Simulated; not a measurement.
SbPd: phonons across the zone

Method: DFT PBE, scalar-relativistic, plane waves, PAW. Settings: 420 eV plane-wave cutoff, Γ-centred 12×12×6 mesh, Gaussian smearing of 0.10 eV. No spin polarisation. Phonons by linear response, acoustic sum rule imposed.

The cell, relaxed at this level:
```
Sb Pd
1.0
     4.14176    0.00000    0.00000
    -2.07088    3.58687    0.00000
     0.00000    0.00000    5.68878
Sb Pd
2 2
Direct
  0.33333 0.66667 0.75000
  0.66667 0.33333 0.25000
  0.00000 0.00000 0.00000
  0.00000 0.00000 0.50000
```

The cell has the nickel arsenide type, in a space group that the part of the Crystallography Open Database at hand lists for this formula; it was reached from a generator's guess. In a metal, frequencies and elastic constants depend on the k mesh and the smearing, soft modes and shear constants most. Spin–orbit coupling is left out, which matters for heavy elements. The q mesh is coarse, so values between its points are rough.

Force constants from linear response on a 2×2×1 q mesh.

Q: Is the structure dynamically stable on the q mesh?

A: Yes, on this mesh: no mode is imaginary.

Q: Give the frequencies (cm⁻¹) at the zone-boundary points of high symmetry (interpolated where a point lies off the q mesh).

A:
| point | q | frequencies |
| --- | --- | --- |
| M | 0.500 0.000 0.000 | 41 50 91 92 94 100 114 124 132 144 145 199 |
| K | 0.333 0.333 0.000 | 59 59 87 87 94 104 122 122 132 143 143 199 |
| A | 0.000 0.000 0.500 | 48 48 48 48 85 85 139 139 139 139 151 151 |
| L | 0.500 0.000 0.500 | 67 67 68 68 112 112 129 129 133 133 166 166 |
| H | 0.333 0.333 0.500 | 52 52 103 103 107 107 110 110 145 145 164 164 |

Cost: the PBE phonon run behind this needed 8.2 min on 3 threads of Intel Xeon at 2.5 GHz (Skylake/Cascade Lake), with a peak memory of 2.2 GiB. Command: `dft run input.yaml --threads 3 --pin off --max-ram 7680MiB --backend cpu --events-out ev --progress --plain --runs-dir out`. The host was shared, and the program was a development build.
